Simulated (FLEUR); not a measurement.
Records of electronic-structure calculations.

**1 ML V on Au(001), 3 substrate layers: which magnetic order is lowest**

The cell holds 8 atoms: 6 Au and 2 V. Its edges and angles: a = 4.070 Å, b = 5.756 Å, c = 19.962 Å, α = 90.0°, β = 90.0°, γ = 45.0°. Vacuum lies along c.

| Property | Result |
| --- | --- |
| method | PBE; all-electron FLAPW film, Dirac cores, scalar-relativistic bands (and 1 further level or step) |
| program | FLEUR MaX-R8.1 |
| settings of one run | kmax 3.6 1/bohr, gmax 10.8 1/bohr, muffin tin radii Au: 2.47, V: 2.47 bohr, lmax Au: [10, 8], V: [10, 8], hist occupations, smearing width 0.05 eV, mixer Anderson, mixing 0.03, max iterations 140, stop 2.00e-5 me/bohr³, film mode on, collinear spin, 12×6×1 k-mesh, mesh matched on, starting moments 0 0 0 0 0 0 2.5 -2.5 μB |
| cost | 4 runs, 1.6 h in all on 4 MPI ranks of Arm Neoverse V1, shared host (the runs of this entry) |
| notes | This is the lowest of 3 finished starts, no proof of the ground state. A substrate of 3 unrelaxed layers is a model; thickness and relaxation can move these numbers. |
| lowest state found | antiferromagnetic (initial antiferro q=(1/2,1/2,0) +-) |
| largest site spin moment | 2.10 μB |
| next finished state | ferromagnetic, 61.3 meV a seeded atom higher |
| energy gained by spin polarisation | 188 meV a seeded atom |
| orbital moment on the atom of largest spin, along its spin (spin–orbit run) | -0.0236 μB |

The lowest state found is antiferromagnetic, reached from the start antiferro q=(1/2,1/2,0) +-, with moments up to 2.10 μB. The next finished state costs 61 meV a seeded atom.

[Hosts, paths, dates, database ids (printed as entryN), source tags and the programs' standing remarks are cut or masked in the printed files.]

[Where a cell is said to come from a database of computed structures, the database is the Materials Project.]
